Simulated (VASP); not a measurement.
Crystal: In2SbAs.

```
CELL_PARAMETERS angstrom
-3.18509 -6.37017 -3.18509
-6.37017 3.18509 3.18509
0.00000 6.37017 -6.37017
ATOMIC_POSITIONS crystal
In 0.62500 0.43750 0.65625
In 0.12500 0.18750 0.78125
In 0.62500 0.43750 0.15625
In 0.12500 0.18750 0.28125
In 0.62500 0.93750 0.90625
In 0.62500 0.93750 0.40625
In 0.12500 0.68750 0.53125
In 0.12500 0.68750 0.03125
Sb 0.50000 0.25000 0.87500
Sb 0.50000 0.25000 0.37500
Sb 0.00000 0.00000 0.50000
Sb 0.00000 0.00000 0.00000
As 0.50000 0.75000 0.62500
As 0.00000 0.50000 0.75000
As 0.50000 0.75000 0.12500
As 0.00000 0.50000 0.25000
```

The cell comes from a database or a generator and needn't be the stable form of this composition.

| Item | Value |
| --- | --- |
| Program | VASP 6.6.1 |
| Task | relaxation of cell and atoms |
| Functional | LDA |
| Potentials or basis | VASP PAW LDA potentials, release 64 (In_d, Sb, As) |
| Cutoff | 300 eV |
| k mesh | 3 × 3 × 2 |
| Occupations | gaussian, width 0.02 eV |
| Spin | no spin polarisation |

At the start: pressure -2.5 GPa; volume 32.31 Å³/atom.

Question: Where does the relaxation end?

Answer: Over 17 steps the energy falls by 51.4 meV/atom and the volume is 30.29 Å³/atom (-6.2 %); space group Cm (No. 8, to 0.05 Å).

The path:
```
step  energy change (eV)  largest force (eV/Å)  pressure (GPa)  volume (Å³)
   1              0.0000                1.0065           -2.47       516.99
   2             -0.5212                0.7660            0.79       480.67
   3             -0.5249                0.7412            1.17       477.24
   4             -0.7418                0.2640            0.57       480.92
   5             -0.7824                0.3695            0.23       483.38
   6             -0.8053                0.1650           -0.20       487.07
   7             -0.8059                0.1503           -0.28       487.70
   8             -0.8154                0.0605            0.01       484.91
   9             -0.8154                0.0631            0.03       484.73
  10             -0.8170                0.0505            0.02       484.89
  11             -0.8183                0.0588           -0.02       485.20
  12             -0.8193                0.0419           -0.02       485.11
  13             -0.8199                0.0442           -0.01       484.97
  14             -0.8200                0.0482            0.00       484.94
  15             -0.8209                0.0363            0.00       484.86
  16             -0.8218                0.0296            0.01       484.64
  17             -0.8220                0.0163            0.02       484.72
```

Final structure:
```
In Sb As
1.0
    -3.09450   -6.24951   -3.11642
    -6.20160    3.12772    3.12299
    -0.00220    6.26325   -6.25811
In Sb As
8 4 4
Cartesian
  -4.7912 1.5458 -4.7142
  -1.6049 4.7895 -4.6018
  -4.7901 -1.5858 -1.5852
  -1.6038 1.6579 -1.4728
  -7.6054 4.7258 -4.6669
  -7.6043 1.5942 -1.5379
  -4.6074 4.6101 -1.6515
  -4.6063 1.4785 1.4776
  -3.1257 3.1449 -6.2471
  -3.1246 0.0133 -3.1180
  -9.2398 0.0098 -3.1244
  -9.2409 3.1414 -6.2534
  -6.1595 3.1246 -3.1392
  -3.1669 6.2636 -3.1301
  -6.1584 -0.0070 -0.0101
  -3.1658 3.1319 -0.0010
```

The LDA cell relaxation behind this (16 atoms in its input) needed 8.3 min (wall time) on 8 MPI ranks of AMD EPYC 7R13 (Zen 3). Launch command: `mpirun -np 8 vasp_std > vasp.out`. The host was shared with other jobs.
